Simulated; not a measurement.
Space group P4/mmm (No. 123). a = 2.613 Å, b = 2.613 Å, c = 10.345 Å, α = 90.00°, β = 90.00°, γ = 90.00°
| atom | site | symmetry | x | y | z |
| --- | --- | --- | --- | --- | --- |
| Co | 2g | 4mm | 0.0000 | 0.0000 | 0.8409 |
| Co | 1c | 4/mmm | 0.5000 | 0.5000 | 0.0000 |
| Co | 2h | 4mm | 0.5000 | 0.5000 | 0.3142 |
| W | 1b | 4/mmm | 0.0000 | 0.0000 | 0.5000 |

Equation of state of this Co$_{5}$W structure (not necessarily the ground state), with shape and atoms relaxed at each volume where symmetry leaves them free. It has no gap at any of these volumes. Theory: DFT PBE, scalar-relativistic, plane waves, PAW.

Plane waves to 420 eV, a k mesh through Γ of 14×14×4 on the computed 6-atom cell and Gaussian smearing (0.10 eV); collinear spin from starting moments 1.7 1.7 1.7 1.7 1.7 0.0 μB.

| V (Å³/atom) | E − E(largest V) (meV/atom) | P (GPa) |
| --- | --- | --- |
| 10.356 | 81.65 | 38.66 |
| 10.709 | 10.38 | 26.39 |
| 11.062 | -35.87 | 16.03 |
| 11.415 | -61.12 | 7.33 |
| 11.768 | -68.88 | 0.00 |
| 12.122 | -61.80 | -6.19 |
| 12.475 | -42.18 | -11.39 |
| 12.945 | 0.00 | -17.03 |

Fit a third-order Birch–Murnaghan equation, E = E0 + (9V0B0/16)·[(x − 1)³B0' + (x − 1)²(6 − 4x)] with x = (V0/V)^(2/3), to E(V).

V0 = 11.77 Å³/atom, B0 = 224 GPa, B0' = 4.7.

Spin-orbit coupling is left out, which matters for the bands of heavy elements.

The cell was found from a structure generator's guess, not taken from experiment.

Run time: one of the runs behind this, the PBE cell relaxation (6 atoms in its input), took 5.1 min of wall time on 4 threads of Intel Xeon at 2.5 GHz (Skylake/Cascade Lake), with a peak memory of 1 GiB. Command: `dft run input.yaml --threads 4 --pin off --max-ram 8192MiB --backend cpu --events-out ev --progress --plain --runs-dir out`. The host was shared, and the program was a development build.
